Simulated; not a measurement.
Below is a relaxed structure of SnGe₃Te₄. The cell was found from a structure generator's guess, not taken from experiment.

The calculation used an electronic-structure code, DFT PBE, scalar-relativistic, plane waves, PAW. Cutoff 420 eV, Γ-centred mesh, Gaussian smearing, no spin polarisation.

```
Sn Ge Te
1.0
     4.32987    0.00000    0.00000
     0.00000    4.32987    0.00000
     0.00000    0.00000   12.23048
Sn Ge Te
1 3 4
Direct
  0.50000 0.50000 0.00000
  0.00000 0.00000 0.74587
  0.50000 0.50000 0.50000
  0.00000 0.00000 0.25413
  0.00000 0.00000 0.50000
  0.50000 0.50000 0.25749
  0.00000 0.00000 0.00000
  0.50000 0.50000 0.74251
```

Energies over the elements count from the elements' standard structures at the same level, with no fitted energy shifts. The references include grey tin.

Task: What space group does it have?

Result: P4/mmm (No. 123), with Sn and Ge ordered on rock salt sites. Conventional cell: a = 4.330 Å, c = 12.230 Å. Around Sn lie 6 Te at 3.06–3.15 Å; around Ge on a site of symmetry 4mm lie 6 Te at 3.01–3.11 Å; Ge on a site of symmetry 4/mmm has 6 Te at 2.97–3.06 Å; around Te on a site of symmetry 4/mmm lie 6 Ge at 3.01–3.06 Å; 2 more sites not described.

Task: What is its formation energy per atom?

Result: −0.11 eV/atom.

Task: Is it a metal?

Result: It can't be told: by band count a gap of 0.02 eV opens on the 10×10×4 mesh, less than the smearing, so the run treats the cell as a metal.

The last run used a 10×10×4 mesh (in the run's order of axes) for its 8-atom cell and Gaussian smearing of 0.10 eV. These runs have no spin–orbit coupling, which can matter for Te. The reference form of Te is held partly by dispersion forces, which this level lacks. Symmetry constrained the relaxation, so the result can be a saddle point. Another cell of SnGe3Te4 relaxed alike, in R3m, lies 17 meV/atom lower, so this cell isn't the stable form at this level.

Wall times with 8 atoms in the input, where recorded: PBE single point, 5.2 s; PBE cell relaxation (3 runs), 22 s to 1.7 min each. They ran on one thread of Intel Xeon 6975P-C (Granite Rapids). Launch command: `dft run input.yaml --threads 1 --pin off --max-ram 2560MiB --backend cpu --events-out ev --progress --plain --runs-dir out`. The times give a sense of scale, and aren't a controlled comparison. The hosts were shared, and the program was a development build.
